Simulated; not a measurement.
The calculation used DFT PBE, scalar-relativistic, plane waves, PAW. All cells share a 420 eV cutoff and Γ-centred k meshes spaced at most about 0.3 Å⁻¹ (about 0.25 or finer for metals, 2π included). No spin polarisation in the final relaxations.

These are static total energies at zero pressure.

Compare these two cells of InSb2As3, each relaxed at this level.

A.

```
CELL_PARAMETERS angstrom
7.16579 0.00000 0.00000
-3.58289 6.20575 0.00000
0.00000 0.00000 3.91119
ATOMIC_POSITIONS crystal
In 0.00000 0.00000 0.50000
Sb 0.33333 0.66667 0.00000
Sb 0.66667 0.33333 0.00000
As 0.50000 0.00000 0.50000
As 0.00000 0.50000 0.50000
As 0.50000 0.50000 0.50000
```

B.

```
CELL_PARAMETERS angstrom
7.15757 0.00000 0.00000
-3.57878 6.19863 0.00000
0.00000 0.00000 3.90695
ATOMIC_POSITIONS crystal
In 0.00000 0.00000 0.00000
Sb 0.33333 0.66667 0.00000
Sb 0.66667 0.33333 0.00000
As 0.50000 0.00000 0.50000
As 0.00000 0.50000 0.50000
As 0.50000 0.50000 0.50000
```

Task: Which is lower in energy, and by how much?

Result: A is lower, by 27 meV/atom. A has space group P6/mmm (No. 191), 29.0 Å³/atom and no gap on its mesh; B has space group P6/mmm (No. 191), 28.9 Å³/atom and no gap. The shortest distance is 2.85 Å (Sb–As) in A and 2.84 Å (Sb–As) in B. Even the lower one lies +0.33 eV/atom against the reference forms of the elements (uncorrected), so neither is stable at this level. In A, around In lie 6 As at 3.58 Å and 2 In at 3.91 Å; around Sb lie 6 As at 2.85 Å; As is surrounded by 4 Sb at 2.85 Å, 4 As at 3.58 Å and 2 In at 3.58 Å. In B, In has 2 In at 3.91 Å, 12 As at 4.08 Å and 6 Sb at 4.13 Å; Sb is surrounded by 6 As at 2.84 Å, 5 Sb at 3.91–4.13 Å and 3 In at 4.13 Å; around As lie 4 Sb at 2.84 Å, 4 As at 3.58 Å, 2 As at 3.91 Å and 4 In at 4.08 Å. Both come from invented guesses. A third cell relaxed alike, in P4mm, lies 89 meV/atom below the lower of the two.

These runs have no spin–orbit coupling, which can matter for Sb. Cells relaxed within their symmetry can be saddle points.

The two cells share almost the same Sb–As framework and differ mainly in where In sits along the hexagonal channel. In A it lies at the centre of an As ring, with As at 3.58 Å; in B it is level with the Sb atoms, and its nearest As are at 4.08 Å. The preference for A probably reflects the closer contact with the more electronegative As, but even these distances are far beyond a normal In–As bond, so In is poorly bonded in both.

That shared weakness matters more than the 27 meV/atom between them. In and the pnictogens readily form tetrahedral, covalent InAs and InSb, whereas here In gains little from its neighbours. The Sb–As contacts are also stretched and spread evenly over more neighbours than the usual three short pnictogen bonds, which suggests delocalised, electron-rich bonding, consistent with the missing gap. The positive energy against the elements therefore points to an unsuitable structure rather than to a lack of In–pnictogen affinity. The lower P4mm cell confirms that A's advantage over B is only a site preference within this framework.

Timing: 3 of the runs behind this (PBE cell relaxation; inputs of 6 atoms) took 2 to 10 min of wall time each, on one thread of Arm Neoverse V2. Launch command: `dft run input.yaml --threads 1 --pin off --max-ram 2560MiB --backend cpu --events-out ev --progress --plain --runs-dir out`. The hosts were shared, so the times are rough. The program was a development build.
